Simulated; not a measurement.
The calculation used DFT PBE, scalar-relativistic, plane waves, PAW. Settings: cutoff 420 eV, Γ-centred meshes spaced at most about 0.3 Å⁻¹, and about 0.25 Å⁻¹ or finer for metals (2π included), Gaussian smearing. No spin polarisation in the final relaxations.

All energies are static (0 K, no zero-point motion). All come from trial cells, and lower structures may exist.

**Question.** Which of these relaxed structures of P is the lowest in energy?
A.

```cif
data_structure
_symmetry_space_group_name_H-M 'P6_222'
_symmetry_Int_Tables_number 180
_cell_length_a 3.3746
_cell_length_b 3.3746
_cell_length_c 4.9155
_cell_angle_alpha 90.000
_cell_angle_beta 90.000
_cell_angle_gamma 120.000
_cell_volume 48.48
loop_
_atom_site_label
_atom_site_type_symbol
_atom_site_symmetry_multiplicity
_atom_site_Wyckoff_symbol
_atom_site_fract_x
_atom_site_fract_y
_atom_site_fract_z
_atom_site_occupancy
P1 P 3 c 0.00000 0.50000 0.66667 1
```

B.

```cif
data_structure
_symmetry_space_group_name_H-M 'P6_122'
_symmetry_Int_Tables_number 178
_cell_length_a 7.2090
_cell_length_b 7.2090
_cell_length_c 3.1998
_cell_angle_alpha 90.000
_cell_angle_beta 90.000
_cell_angle_gamma 120.000
_cell_volume 144.02
loop_
_atom_site_label
_atom_site_type_symbol
_atom_site_symmetry_multiplicity
_atom_site_Wyckoff_symbol
_atom_site_fract_x
_atom_site_fract_y
_atom_site_fract_z
_atom_site_occupancy
P1 P 6 a 0.60088 0.60088 0.16667 1
```

**Answer.** B. It has space group P6_122 (No. 178); the next, A, with space group P6_222 (No. 180), lies 137 meV/atom higher. Counting all near atoms (those within 1.25 times the shortest such distance or 1.15 times the sum of covalent radii), the lowest has P 2 and the next has P 4.

No dispersion correction is applied, so the spacing and binding between layers, chains or molecules are poorly described (P6_122), and this can change margins and order among such cells. Cells relaxed within their symmetry can be saddle points. The part of the Crystallography Open Database at hand lists P in space groups No. 2, 13, 64, 123; no cell shown has one of them. Some types were kept out of the candidates beforehand, so the set may lack a known form.

Of two of the runs behind this (PBE cell relaxation; inputs of 3 to 6 atoms), the shorter took 78 s of wall time and the longer 86 s, on one thread of Arm Neoverse V1. Launch command: `dft run input.yaml --threads 1 --pin off --max-ram 2560MiB --backend cpu --events-out ev --progress --plain --runs-dir out`. The hosts were shared with other jobs. The program was a development build.
